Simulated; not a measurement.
AlIn3As4, ordered on the zincblende lattice with 8 atoms a cell, 8 atoms and 102 valence electrons in a cell of about 215 Å³, was run 7 times, each time on 4 threads of AMD EPYC 9R45 96-Core Processor (Zen 5), on a shared host.

```tsv
run	k mesh	irreducible k	cutoff (eV)	plane waves	bands	SCF iterations	wall time	peak host memory (GiB)
relaxation, PBE	6×6×6	30	420	4341	62	31	?	?
relaxation, r2SCAN	6×6×6	30	500	5493	62	33	30 s	1.6
bands, PBE	6×6×6	30	420	4197	57	7	?	?
single point, r2SCAN	6×6×6	30	500	5493	57	7	8.8 s	1.3
single point, HSE06	4×4×4	13	420	4197	57	19	2.4 min	4.7
single point, PBE+SOC	6×6×6	30	420	4197	114	8	?	?
single point, PBE0	4×4×4	13	420	4197	57	23	2.3 min	4.7
```

(1) Estimate the missing times and memories.

Results:

(1)
```csv
run,wall time,peak host memory (GiB)
"single point, PBE+SOC",35 s,2.9
"bands, PBE",7.9 s,1.1
"relaxation, PBE",13 s,0.86
```

Only the levels marked +SOC include spin-orbit coupling.

Small gaps with spin-orbit coupling can be splittings of inverted bands, not the fundamental gap; semilocal functionals often invert bands that the real crystal keeps in order.
